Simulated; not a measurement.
# RbLaS2 (R-3m): the equilibrium volume

Aim: the volume at which the pressure of RbLaS2 (R-3m) vanishes. The cell was built by placing the elements on the sites of a structure type; the runs don't test whether it is the stable form.

Program: an electronic-structure code. Level of theory: DFT PBEsol, scalar-relativistic, plane waves, PAW. These are calculated values, not measurements.

## (1) The starting structure

It takes space group R-3m (No. 166, trigonal). Conventional cell: a = 4.282 Å, b = 4.282 Å, c = 23.316 Å, α = 90.00°, β = 90.00°, γ = 120.00°. Rb (site symmetry -3m) is surrounded by 6 S at 3.40 Å. La (site symmetry -3m) is surrounded by 6 S at 2.92 Å. S (site symmetry 3m) has 3 La at 2.92 Å and 3 Rb at 3.40 Å as nearest neighbours.

Structure file:

```cif
data_structure
_symmetry_space_group_name_H-M 'R-3m:H'
_symmetry_Int_Tables_number 166
_cell_length_a 4.2816
_cell_length_b 4.2816
_cell_length_c 23.3156
_cell_angle_alpha 90.000
_cell_angle_beta 90.000
_cell_angle_gamma 120.000
_cell_volume 370.16
loop_
_atom_site_label
_atom_site_type_symbol
_atom_site_symmetry_multiplicity
_atom_site_Wyckoff_symbol
_atom_site_fract_x
_atom_site_fract_y
_atom_site_fract_z
_atom_site_occupancy
Rb1 Rb 3 b 0.33333 0.66667 0.16667 1
La1 La 3 a 0.00000 0.00000 0.00000 1
S1 S 6 c 0.00000 0.00000 0.26670 1
```

## (2) At the starting volume (PBEsol, 6×6×6 mesh)

The input, input.yaml:

```yaml
crystal:
  lattice:
    - [2.14078687, 1.23598387, 7.77187325]
    - [-2.14078687, 1.23598387, 7.77187325]
    - [0.0, -2.47196775, 7.77187325]
  atoms:
    - { symbol: Rb, position: [0.5, 0.5, 0.5] }
    - { symbol: La, position: [0.0, 0.0, 0.0] }
    - { symbol: S, position: [0.2667, 0.2667, 0.2667] }
    - { symbol: S, position: [0.7333, 0.7333, 0.7333] }
basis:
  ecutwfc: 420
kpoints:
  mp_grid: { grid: [6, 6, 6] }
hamiltonian:
  xc: pbesol
scf:
  occupations: { method: gaussian, width: 0.1 }
output:
  forces: true
  stress: true
  eigenvalues: true
```

Command:

```console
> dft run input.yaml --threads 8 --pin off --max-ram 14336MiB --backend cpu --events-out ev --progress --plain --runs-dir out
```

Further steps of the session: Full relaxation.

Q: Predict the outcome of this session. Wanted: volume; pressure; conventional cell; gap on the mesh.

**Answer**, as computed:

| quantity | value |
| --- | --- |
| volume | 29.738 Å³/atom |
| pressure | 0.00 GPa |
| conventional cell | a = 4.268 Å, b = 4.268 Å, c = 22.621 Å, α = 90.00°, β = 90.00°, γ = 120.00° |
| gap on the mesh | 2.55 eV |

In words: From the first run shown, the volume went from 30.85 to 29.74 Å³/atom (-3.6 %) in 2 runs, where the pressure is zero within 0.01 GPa.

These are semilocal Kohn-Sham gaps, which aren't the measured quantity. Such gaps usually fall short of the measured ones.

Wall time of the runs with 4 atoms in the input: PBEsol single point, 1.2 s; PBEsol cell relaxation, 15 s. They ran on 8 threads of Arm Neoverse V2. This isn't a like-for-like benchmark. The hosts were shared, and the program was a development build.
